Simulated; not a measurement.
The calculation used an electronic-structure code, DFT PBE, scalar-relativistic, plane waves, PAW. Plane waves to 420 eV, a 12×12×1 mesh through Γ for the 14-atom cell and 0.10 eV Gaussian smearing; no spin polarisation.

The zero of energy is the elements' standard structures at the same level (Cl₂ as a molecule); no fitted shifts are applied.

Question: Find a candidate trigonal metal with formula Hf4Cl3, with a formation energy near −1.06 eV/atom and a density near 8.0 g/cm³, in a cell of 14 atoms. Its symmetry should be P-3m1 (No. 164).

Answer: Hf4Cl3, space group P-3m1 (No. 164). Hf on its first site has 3 Cl at 2.63 Å, 3 Hf at 3.10 Å and 6 Hf at 3.34 Å; Hf on its second site has 3 Cl at 2.62 Å, 3 Hf at 3.10 Å and 6 Hf at 3.34 Å; around Hf on its third site lie 6 Hf at 3.10 Å and 6 Hf at 3.34 Å; Cl on its first site has 3 Hf at 2.63 Å; 3 more sites not described.

Space group P-3m1 (No. 164). a = 3.343 Å, b = 3.343 Å, c = 35.036 Å, α = 90.00°, β = 90.00°, γ = 120.00°
```
atom  site  symmetry       x       y       z
  Hf    2d       3m. 0.3333  0.6667  0.7485
  Hf    2d       3m. 0.3333  0.6667  0.6100
  Hf    2c       3m. 0.0000  0.0000  0.6792
  Hf    2d       3m. 0.6667  0.3333  0.9669
  Cl    2d       3m. 0.6667  0.3333  0.7993
  Cl    2d       3m. 0.6667  0.3333  0.5593
  Cl    2c       3m. 0.0000  0.0000  0.9164
```

The volume per atom is 24.2 Å³, the density is 8.0 g/cm³ and the energy over the elements is −1.06 eV/atom. The gap on the 12×12×1 mesh of the 14-atom cell is 0 eV (a metal).

The cell was found from a proposed guess, not taken from experiment. Other answers may fit too; this one was computed.

Weakly bound directions are ill-defined at this level, which has no dispersion term. Spin–orbit coupling, which can matter for Hf, is left out. A structure relaxed within its symmetry needn't be a true minimum.

Of two of the runs behind this (PBE cell relaxation; inputs of 14 atoms), the shorter took 4.3 min of wall time and the longer 11 min, on one thread of Intel Xeon at 2.7 GHz. Launch command: `dft run input.yaml --threads 1 --pin off --max-ram 2560MiB --backend cpu --events-out ev --progress --plain --runs-dir out`. The hosts were shared with other jobs. The program was a development build.
